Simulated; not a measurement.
Level of theory: DFT PBE, scalar-relativistic, plane waves, PAW. Settings: cutoff 420 eV, Γ-centred meshes spaced at most about 0.3 Å⁻¹, and about 0.25 Å⁻¹ or finer for metals (2π included), Gaussian smearing. Spin is collinear.

Temperature and zero-point effects are left out.

Question: Which of these relaxed structures of Li4Mo is the lowest in energy?
A.
(parallel moments up to 2.8 μB)
```
Li Mo
1.0
     4.84392    0.00000    0.00000
     0.00000    4.84392    0.00000
     0.00000    0.00000    4.84392
Li Mo
4 1
Direct
  0.30183 0.30183 0.30183
  0.69817 0.69817 0.30183
  0.30183 0.69817 0.69817
  0.69817 0.30183 0.69817
  0.00000 0.00000 0.00000
```

B.
(parallel moments up to 2.8 μB)
```
Li Mo
1.0
     5.49627    0.00000    0.00000
    -2.74814    4.75991    0.00000
     0.00000    0.00000    5.35214
Li Mo
4 1
Cartesian
  2.7481 0.0000 5.0908
  -1.3741 2.3800 5.0908
  1.3741 2.3800 5.0908
  0.0000 0.0000 3.6895
  0.0000 0.0000 0.9550
```

Answer: A. The other, B, lies 29 meV/atom higher. Forms: A P-43m; B P6mm. Counting all near atoms (those within 1.25 times the shortest distance at each site; a plus sign parts nearer from farther groups; a slash parts the counts of unlike sites): A has Li 4, Mo 4; B has Li 2+6/8, Mo 8. Both come from invented guesses. The lowest form computed isn't among them: it has space group P-3m1 (No. 164), 16.7 Å³/atom and lies 0.84 eV/atom below the best shown. Even the lowest of the cells shown lies +1.05 eV/atom against the elements.

The k mesh leaves some 4 meV/atom of noise in the energy of each metallic cell. The magnetic state reached may not be the lowest. Cells relaxed within their symmetry can be saddle points. Some structure types and database cells were kept out of the candidates from the start, so a known form may be missing.
